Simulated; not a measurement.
The numbers come from plane-wave PAW DFT: r2SCAN, no spin polarisation, 500 eV, 4×4×4 (shifted by 0, 0.5, 0.5 steps) k points, fermi-dirac occupations (width 0.1 eV). Nothing was relaxed.

Computed maps in the lattice plane spanned by a (left to right, 6.16 Å, 19 points from zero) and b (bottom to top, 6.27 Å, 19 points from zero), 61° apart, at height 0.501 along c. The fields are smooth PAW ones with compensation charges, not the true ones near nuclei.

Valence density. Digits on a logarithmic scale: 0 up to 0.03 e/Å³, each further digit a factor of 1.6, 9 from 1.3 e/Å³ up:
```
3223454421235788764
5322233221235788887
6532111111235787688
8643211111235688568
8765432222345678888
8777653333456777888
7789986444579998777
6799999655579999866
6699999965679999986
6679999986569999996
6668999986556999997
7777799975444689997
8888777764333356777
8988876543222224567
8875886542211112346
6884787532111111235
5788887532112222123
3568887532123444322
2346676532134566542
```

ELF. Ten even steps from '0' (0.01) to '9' (0.93):
```
1004788620027999996
6100133200037888898
8620000000036883048
9742000000125896007
9842100100013589637
8633300111013337888
7336861122027752478
5246687223138766325
4257217724338604832
4337504842426810762
4522667841321686662
6774257730121158742
8888733420011003435
9746985320001001247
9700698531000000247
8830188731000000026
6887689730001221002
1699999730015787400
0169999730027999861
```

The cell is TaTlS2. Which atoms lie within 0.2 Å of this plane, and where (fractions of a and b)?

Ta at (0.76, 0.50), Ta at (0.25, 0.50), S at (0.15, 0.18), S at (0.86, 0.81). The whole cell:
```xyz
8
Lattice="0.0025 -0.0024 6.1560 3.8652 -3.8622 3.0810 3.8629 3.8623 -3.0779" Properties=species:S:1:pos:R:3 pbc="T T T"
Tl    3.8783   -3.8215    4.6235
Tl    3.8427    3.8333    1.5555
Ta    3.8556    0.0196    4.6465
Ta    3.8573   -0.0091    1.5674
S     5.1210    1.2552    3.0741
S     2.6415    1.2396   -0.0388
S     2.6280   -1.2206    3.0859
S     5.0876   -1.1605    6.2093
```

Origin: a known structure type with other elements, at an estimated volume, so it need not be a known compound. Caveats: many states at the Fermi level without spin polarisation, so a magnetic state may lie lower; the k mesh is coarse if the cell is a metal; atoms or cell far from equilibrium.

The run behind this (8 atoms in its input) needed 2.3 min on one thread (processor not recorded). The program was a development build.
